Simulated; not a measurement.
## BiF3-type YCl3

Computed with an electronic-structure code (plane waves, PAW, 420 eV cutoff): PBE, scalar-relativistic, no spin polarisation, 10×10×10 k-mesh, Gaussian smearing of 0.05 eV; PAW files: the program's generated set soft_2.

```cif
data_structure
_symmetry_space_group_name_H-M 'Fm-3m'
_symmetry_Int_Tables_number 225
_cell_length_a 6.9246
_cell_length_b 6.9246
_cell_length_c 6.9246
_cell_angle_alpha 90.000
_cell_angle_beta 90.000
_cell_angle_gamma 90.000
_cell_volume 332.03
loop_
_atom_site_label
_atom_site_type_symbol
_atom_site_symmetry_multiplicity
_atom_site_Wyckoff_symbol
_atom_site_fract_x
_atom_site_fract_y
_atom_site_fract_z
_atom_site_occupancy
Y1 Y 4 a 0.00000 0.00000 0.00000 1
Cl1 Cl 4 b 0.50000 0.00000 0.00000 1
Cl2 Cl 8 c 0.25000 0.75000 0.75000 1
```

This is a trial structure; measured cells of the compound in the Crystallography Open Database are in space group C2/m.

The cell is relaxed to zero pressure at this level.

The run used a cell of 4 atoms; the mesh refers to it.

```json
{
 "Volume": "20.75 Å³/atom",
 "Band gap": "2.17 eV",
 "Smallest direct gap": "2.76 eV",
 "Formation energy from the elements (0 K, uncorrected)": "-1.74 eV/atom",
 "Bulk modulus (Birch–Murnaghan)": "65 GPa",
 "Pressure derivative B0′": "4.4",
 "Elastically stable": "no (eigenvalue of -10.7 GPa)"
}
```

Task: What does PBE give for the Bader charges?

Result: Y 2.17; Cl -0.69, -0.74 e.

Within 0.6 eV of the edges the projected states are 94 % Cl 3p at the top of the valence band and 97 % Y 4d at the bottom of the conduction band. The lowest excitation takes an electron from Cl back to Y, as in polar semiconductors.

Formal charges Y³⁺, Cl⁻ balance and leave closed shells on every ion, so a band insulator is expected, and the gap is 2.17 eV.

Semilocal functionals underestimate band gaps, commonly by a third or more.

Wall-clock times with 4 atoms in the input, where recorded: PBE single point (8 runs), 2.1 to 18 s each; PBE elastic-constant run, 86 s. They ran on 2 threads of Arm Neoverse V1. Launch command: `dft run input.yaml --threads 2 --pin off --max-ram 2662MiB --backend cpu --events-out ev --progress --plain --runs-dir out`. This isn't a like-for-like benchmark. The hosts were shared with other jobs. The program was a development build.
